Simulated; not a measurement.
All numbers below come from DFT PBE, scalar-relativistic, plane waves, PAW. Settings: cutoff 420 eV, Γ-centred meshes spaced at most about 0.3 Å⁻¹, and about 0.25 Å⁻¹ or finer for metals (2π included), Gaussian smearing. No spin polarisation.

Each guess is relaxed in cell and atoms at zero pressure, on a coarse mesh first where it starts far from rest and then on a converged one. The steps can't lower the symmetry of the start, but it can rise. Energies are static (0 K, no zero-point motion).

Two unrelaxed guesses for Al2BAs2:

Guess 1.

```
CELL_PARAMETERS angstrom
-2.23471 2.23471 4.55874
2.23471 -2.23471 4.55874
2.23471 2.23471 -4.55874
ATOMIC_POSITIONS crystal
Al 0.79249 0.79249 0.00000
Al 0.20751 0.20751 0.00000
B 0.50000 0.50000 0.00000
As 0.75000 0.25000 0.50000
As 0.25000 0.75000 0.50000
```

Guess 2.

```
CELL_PARAMETERS angstrom
-1.96764 1.96764 4.80410
1.96764 -1.96764 4.80410
1.96764 1.96764 -4.80410
ATOMIC_POSITIONS crystal
Al 0.25000 0.75000 0.50000
Al 0.75000 0.25000 0.50000
B 0.00000 0.00000 0.00000
As 0.63816 0.63816 0.00000
As 0.36184 0.36184 0.00000
```

Task: Do they relax into the same structure? If not, which is lower?

Result: No. Guess 1 ends lower, by 130 meV/atom. Guess 1: I4/mmm at 18.2 Å³/atom → I4/mmm at 18.5 Å³/atom; Guess 2: I4/mmm at 14.9 Å³/atom → I4/mmm (ThCr2Si2 type) at 19.4 Å³/atom. Counting As or B atoms around Al (for each partner element, those within 1.25 times its shortest distance or 1.15 times the sum of covalent radii, where it is the nearest in units of that sum or under 1.3), the end of guess 1 has Al 5 and the end of guess 2 has Al 4. End of guess 1. Conventional cell: a = 5.215 Å, c = 6.796 Å. Al has 1 B at 2.09 Å, 1 Al at 2.61 Å and 4 As at 2.64 Å; B has 2 Al at 2.09 Å; As has 4 Al at 2.64 Å. End of guess 2. Conventional cell: a = 3.895 Å, c = 12.802 Å. Al is surrounded by 4 As at 2.57 Å and 4 Al at 2.75 Å; B has 8 As at 3.15 Å (long contacts); around As lie 4 Al at 2.57 Å, 1 As at 3.05 Å and 4 B at 3.15 Å.

Ends held by symmetry can be saddle points. Neither end is the lowest form computed: that has space group P-3m1 (No. 164) and lies 0.41 eV/atom below the better end. Even the lowest of the cells shown lies +0.65 eV/atom against the elements. No dispersion correction is applied, so the spacing and binding between layers, chains or molecules are poorly described (I4/mmm at 19.4 Å³/atom), and this can change margins and order among such cells. In I4/mmm at 18.5 Å³/atom, I4/mmm at 19.4 Å³/atom an odd number of electrons in the primitive cell allows no gap without spin; a larger cell or a magnetic state could open one. Some types were kept out of the candidates beforehand, so the set may lack a known form.
